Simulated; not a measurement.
**Zn3Se2S: competing structures**

These are results of DFT PBE, scalar-relativistic, plane waves, PAW, not measurements. Settings: cutoff 420 eV, Γ-centred meshes spaced at most about 0.3 Å⁻¹ (2π included), Gaussian smearing. No spin polarisation.

The zero of energy is the elements' standard structures at the same level; no fitted shifts are applied.

Temperature and zero-point effects are left out. Only the structures computed here compete, so a lower one can exist. Kohn–Sham gaps at this level usually fall short of measured ones. The reference forms of S and Se are held partly by dispersion forces, which this level lacks.

Invented guesses were relaxed alike, and ends that match in structure were merged. ΔE counts from the first row. Coordination counts S or Se atoms around Zn (for each partner element, those within 1.25 times its shortest distance or 1.15 times the sum of covalent radii, where it is the nearest in units of that sum or under 1.3). The ends were matched against large subsets of the Crystallography Open Database and the Materials Project, so a missing match doesn't prove that a structure is unreported.

```
#                           reached from  type and space group  atoms  Å³/atom  coordination  ΔE (meV/atom)  gap on mesh (eV)  in databases
1     Se and S ordered on wurtzite sites       Cmc2_1 (No. 36)     12     22.4          Zn 4              0              1.47      no match
2  Se and S ordered on zinc blende sites        P3m1 (No. 156)      6     22.4          Zn 4              3              1.26      no match
3          S/Se ordered on a cell of ZnS      P6_3mc (No. 186)     12     22.4          Zn 4              4              1.26      no match
4     Se and S ordered on wurtzite sites      P6_3mc (No. 186)     12     22.4          Zn 4              7              1.30      no match
```

The first two are tied within the noise. The first: Space group Cmc2_1 (No. 36), orthorhombic, a = 11.943 Å, b = 6.890 Å, c = 6.527 Å. Zn on a site of symmetry 1 is surrounded by 1 S at 2.36 Å and 3 Se at 2.48 Å; around Zn on a site of symmetry m lie 2 S at 2.37 Å and 2 Se at 2.48 Å; around Se lie 4 Zn at 2.48 Å; S is surrounded by 4 Zn at 2.36–2.37 Å. Its energy over the elements is −0.742 eV/atom. A negative formation energy is needed for stability but isn't enough: competing phases decide. An observed structure of this formula, if there is one, may be missing.

```
Zn Se S
1.0
     5.97127   -3.44503    0.00000
     5.97127    3.44503    0.00000
     0.00000    0.00000    6.52746
Zn Se S
6 4 2
Direct
  0.16631 0.51215 0.49965
  0.84450 0.15550 0.51656
  0.48785 0.83369 0.49965
  0.51215 0.16631 0.99965
  0.15550 0.84450 0.01656
  0.83369 0.48785 0.99965
  0.16679 0.50344 0.87950
  0.49656 0.83321 0.87950
  0.50344 0.16679 0.37950
  0.83321 0.49656 0.37950
  0.83746 0.16254 0.88014
  0.16254 0.83746 0.38014
```

The second: Space group P3m1 (No. 156), trigonal, a = 3.986 Å, c = 9.766 Å. Around Zn on its first site lie 1 S at 2.36 Å and 3 Se at 2.46 Å; Zn on its second site is surrounded by 4 Se at 2.46–2.47 Å; Se on its first site has 4 Zn at 2.46–2.47 Å; around S lie 4 Zn at 2.36–2.41 Å; 2 more sites not described. Counting S or Se atoms around Zn, the first and the second both have Zn 4. Shaken at random and relaxed again, row 1 came back. Cells without such a test can be saddle points.
